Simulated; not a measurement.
All numbers below come from an electronic-structure code, DFT PBE, scalar-relativistic, plane waves, PAW. Settings: cutoff 420 eV, Γ-centred meshes spaced at most about 0.3 Å⁻¹, and about 0.25 Å⁻¹ or finer for metals (2π included), Gaussian smearing. No spin polarisation in the final relaxations.

These are static total energies at zero pressure. All come from trial cells, and lower structures may exist.

**Question.** These unrelaxed guesses for CdTeSe₃ are each relaxed within their symmetry. Order them by the energy at which they end, lowest first.
A.

```cif
data_structure
_symmetry_space_group_name_H-M 'P4mm'
_symmetry_Int_Tables_number 99
_cell_length_a 4.7891
_cell_length_b 4.7891
_cell_length_c 6.0541
_cell_angle_alpha 90.000
_cell_angle_beta 90.000
_cell_angle_gamma 90.000
_cell_volume 138.86
loop_
_atom_site_label
_atom_site_type_symbol
_atom_site_symmetry_multiplicity
_atom_site_Wyckoff_symbol
_atom_site_fract_x
_atom_site_fract_y
_atom_site_fract_z
_atom_site_occupancy
Cd1 Cd 1 a 0.00000 0.00000 0.98389 1
Te1 Te 1 b 0.50000 0.50000 0.68722 1
Se1 Se 2 c 0.00000 0.50000 0.50068 1
Se2 Se 1 b 0.50000 0.50000 0.10014 1
```

B.

```cif
data_structure
_symmetry_space_group_name_H-M 'Pm-3m'
_symmetry_Int_Tables_number 221
_cell_length_a 5.3317
_cell_length_b 5.3317
_cell_length_c 5.3317
_cell_angle_alpha 90.000
_cell_angle_beta 90.000
_cell_angle_gamma 90.000
_cell_volume 151.56
loop_
_atom_site_label
_atom_site_type_symbol
_atom_site_symmetry_multiplicity
_atom_site_Wyckoff_symbol
_atom_site_fract_x
_atom_site_fract_y
_atom_site_fract_z
_atom_site_occupancy
Cd1 Cd 1 a 0.00000 0.00000 0.00000 1
Te1 Te 1 b 0.50000 0.50000 0.50000 1
Se1 Se 3 c 0.00000 0.50000 0.50000 1
```

C.

```cif
data_structure
_symmetry_space_group_name_H-M 'Pm-3m'
_symmetry_Int_Tables_number 221
_cell_length_a 5.1402
_cell_length_b 5.1402
_cell_length_c 5.1402
_cell_angle_alpha 90.000
_cell_angle_beta 90.000
_cell_angle_gamma 90.000
_cell_volume 135.81
loop_
_atom_site_label
_atom_site_type_symbol
_atom_site_symmetry_multiplicity
_atom_site_Wyckoff_symbol
_atom_site_fract_x
_atom_site_fract_y
_atom_site_fract_z
_atom_site_occupancy
Cd1 Cd 1 b 0.50000 0.50000 0.50000 1
Te1 Te 1 a 0.00000 0.00000 0.00000 1
Se1 Se 3 c 0.50000 0.50000 0.00000 1
```

D.

```cif
data_structure
_symmetry_space_group_name_H-M 'R32:H'
_symmetry_Int_Tables_number 155
_cell_length_a 6.6896
_cell_length_b 6.6896
_cell_length_c 12.8070
_cell_angle_alpha 90.000
_cell_angle_beta 90.000
_cell_angle_gamma 120.000
_cell_volume 496.34
loop_
_atom_site_label
_atom_site_type_symbol
_atom_site_symmetry_multiplicity
_atom_site_Wyckoff_symbol
_atom_site_fract_x
_atom_site_fract_y
_atom_site_fract_z
_atom_site_occupancy
Cd1 Cd 3 a 0.00000 0.00000 0.00000 1
Te1 Te 3 b 0.33333 0.66667 0.16667 1
Se1 Se 9 d 0.42744 0.33333 0.33333 1
```

**Answer.** A (ends in P4mm, 0 meV/atom), D (ends in R32, 37 meV/atom), B (ends in Pm-3m, cubic perovskite type, 0.38 eV/atom), C (ends in Pm-3m, cubic perovskite type, 0.54 eV/atom).

Weakly bound directions are ill-defined at this level, which has no dispersion term (P4mm), and this can change margins and order among such cells. Spin–orbit coupling, which can matter for Te, is left out. Cells relaxed within their symmetry can be saddle points. Some structure types and database cells were kept out of the candidates from the start, so a known form may be missing.

Cost: 4 of the runs behind this (PBE cell relaxation; inputs of 5 atoms) took 48 s to 7.4 min of wall time each, on one thread of Arm Neoverse V1. Launch command: `dft run input.yaml --threads 1 --pin off --max-ram 2560MiB --backend cpu --events-out ev --progress --plain --runs-dir out`. The hosts were shared, and the program was a development build.
